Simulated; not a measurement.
# FeF₃ in the ReO3-type structure

Method: PBE, scalar-relativistic; collinear spin; PAW, 420 eV, 8×8×4 k-mesh, Gaussian smearing of 0.05 eV. The datasets are the program's generated set soft_2.

```
CELL_PARAMETERS angstrom
3.88992 0.00000 3.88992
0.00000 3.88992 3.88992
0.00000 0.00000 7.77985
ATOMIC_POSITIONS crystal
Fe 0.00000 0.00000 0.00000
F 0.50000 0.00000 0.75000
F 0.00000 0.00000 0.25000
F 0.00000 0.50000 0.75000
Fe 0.00000 0.00000 0.50000
F 0.50000 0.00000 0.25000
F 0.00000 0.00000 0.75000
F 0.00000 0.50000 0.25000
```

The start was a prototype's sites filled with these elements. The Crystallography Open Database lists the compound in space groups R-3c, Fd-3m, so this is a trial structure. The ideal cubic cell shuts out tilts of the octahedra, which such structures often take.

Magnetic state: antiferromagnetic, site spin moments Fe 3.82, -3.82 μB.

Cell and atoms are those of this level's equilibrium.

The cell has space group Pm-3m (read at 0.01 Å). In it the stress is 0.00, 0.00, 0.00, 0.00, 0.00, 0.00 GPa and the largest force component 0.000 eV/Å. Each change below starts from this cell, without further relaxation. Stress is in GPa, positive in compression, in the order xx, yy, zz, yz, xz, xy; energies are counted from the cell above.

Problem. What happens when atom 3 (F) is moved by 0.02 Å along y?

Solution. The energy changes by 0.4 meV per cell, and the force on it along the shift is -0.0413 eV/Å (−F/u = 2.07 eV/Å²). Stress: 0.00, 0.00, 0.00, 0.00, 0.00, 0.00.
```
atom  Fx (eV/Å)      Fy      Fz
 Fe1      0.000  -0.003   0.001
  F2      0.000  -0.005   0.000
  F3      0.000  -0.041   0.000
  F4      0.000   0.026  -0.024
 Fe5      0.000  -0.003  -0.001
  F6      0.000  -0.005   0.000
  F7      0.000   0.005   0.000
  F8      0.000   0.026   0.024
```

Problem. What happens when atom 5 (Fe) is moved by 0.12 Å along z?

Solution. The energy changes by 107.8 meV per cell, and the force on it along the shift is -1.885 eV/Å (−F/u = 15.71 eV/Å²). Stress: -0.21, -0.21, 1.81, 0.00, 0.00, 0.00. The gap on the mesh goes from 1.87 eV to 1.86 eV.
| atom | Fx (eV/Å) | Fy | Fz |
| --- | --- | --- | --- |
| Fe1 | 0.000 | 0.000 | 0.957 |
| F2 | 0.023 | 0.000 | -0.015 |
| F3 | 0.000 | 0.000 | 0.123 |
| F4 | 0.000 | 0.023 | -0.015 |
| Fe5 | 0.000 | 0.000 | -1.885 |
| F6 | -0.023 | 0.000 | -0.015 |
| F7 | 0.000 | 0.000 | 0.865 |
| F8 | 0.000 | -0.023 | -0.015 |
In a harmonic crystal the energy would rise by −½F·u = ½ × 15.71 × 0.12² eV = 113.1 meV, close to the run's value; the rest is anharmonic or numerical.

Problem. What stress follows from an engineering strain of -2 % in yz, atoms carried along?

Solution. 0.00, 0.00, 0.00, 0.51, 0.00, 0.00 GPa; the energy changes by 3.7 meV per cell. The gap on the mesh goes from 1.87 eV to 1.86 eV.
The change of the stress over the strain gives a clamped-atom stiffness of about 26 GPa for this component.
In a harmonic crystal the energy would rise by V(½Cε² − σ₀ε), with σ₀ the stress of the unstrained cell, = 3.8 meV, which matches.

Problem. What stress follows from an engineering strain of 1 % in zz, atoms carried along?

Solution. -0.31, -0.31, -2.22, 0.00, 0.00, 0.00 GPa; the energy changes by 8.1 meV per cell.
The change of the stress over the strain gives a clamped-atom stiffness of about 222 GPa for this component, a secant value that lies under the elastic constant in tension and over it in compression, by several per cent for each per cent of strain.
In a harmonic crystal the energy would rise by V(½Cε² − σ₀ε), with σ₀ the stress of the unstrained cell, = 8.1 meV, which matches.

Problem. All atoms and the cell are disturbed at random:
```xyz
8
Lattice="3.8985 -0.0098 3.9129 0.0466 3.8619 3.8566 0.0635 -0.0492 7.7624" Properties=species:S:1:pos:R:3 pbc="T T T"
Fe    0.0187    0.0149    0.0189
F     1.9640   -0.0641    7.7943
F    -0.0029    0.1018    1.8945
F     0.0846    1.8691    7.7767
Fe    0.0505   -0.0989    3.8389
F     1.9847   -0.0266    3.9127
F     0.0414   -0.0821    5.8917
F     0.0264    1.9655    3.8100
```
Give the energy change, the stress and the forces.

Solution. 228.8 meV per cell; stress 1.82, 1.64, 1.63, 0.22, -0.40, -0.16 GPa. The gap on the mesh goes from 1.87 eV to 1.25 eV. Spin moments: Fe 3.73, -3.76 μB.
```
atom  Fx (eV/Å)      Fy      Fz
 Fe1     -0.262  -0.768  -0.533
  F2      1.043   0.021   0.019
  F3     -0.006  -0.275   0.994
  F4     -0.037   0.559  -0.213
 Fe5     -0.109   1.027   0.515
  F6     -0.634   0.068   0.005
  F7     -0.007   0.262  -1.141
  F8      0.011  -0.895   0.354
```

Problem. All atoms and the cell are disturbed at random:
```
CELL_PARAMETERS angstrom
3.89919 0.00856 3.95360
-0.05982 3.87704 4.02198
-0.06139 0.07537 7.96859
ATOMIC_POSITIONS crystal
Fe 0.00046 0.98241 0.00763
F 0.48006 0.96954 0.76499
F 0.02010 0.97640 0.23451
F 0.98440 0.54575 0.73838
Fe 0.99569 0.00037 0.49782
F 0.50691 0.00834 0.25251
F 0.05762 0.02170 0.70943
F 0.95477 0.49550 0.29473
```
Give the energy change, the stress and the forces.

Solution. 653.4 meV per cell; stress -1.53, 6.72, -3.28, -0.51, 0.82, 0.15 GPa. The gap on the mesh goes from 1.87 eV to 1.35 eV. Spin moments: Fe 3.72, -3.59; F 0.06, -0.13 μB.
```tsv
atom	Fx (eV/Å)	Fy	Fz
Fe1	-0.327	0.795	-0.870
F2	0.788	0.291	0.171
F3	0.077	0.573	1.374
F4	0.095	-2.688	0.036
Fe5	0.271	1.626	0.212
F6	-0.144	0.233	-0.563
F7	-0.726	-0.179	0.276
F8	-0.034	-0.651	-0.637
```

Semilocal functionals underestimate band gaps, commonly by a third or more. The run wasn't fully tested for a lower electronic state. Site moments are of spin, integrated over atomic spheres.

Time and hardware: 7 timed runs behind this (inputs of 8 atoms) took 16 s to 2.3 min of wall time each (median 48 s), on 2 threads of Arm Neoverse V2. Launch command: `dft run input.yaml --threads 2 --pin off --max-ram 2662MiB --backend cpu --events-out ev --progress --plain --runs-dir out`. The hosts were shared, and the program was a development build.
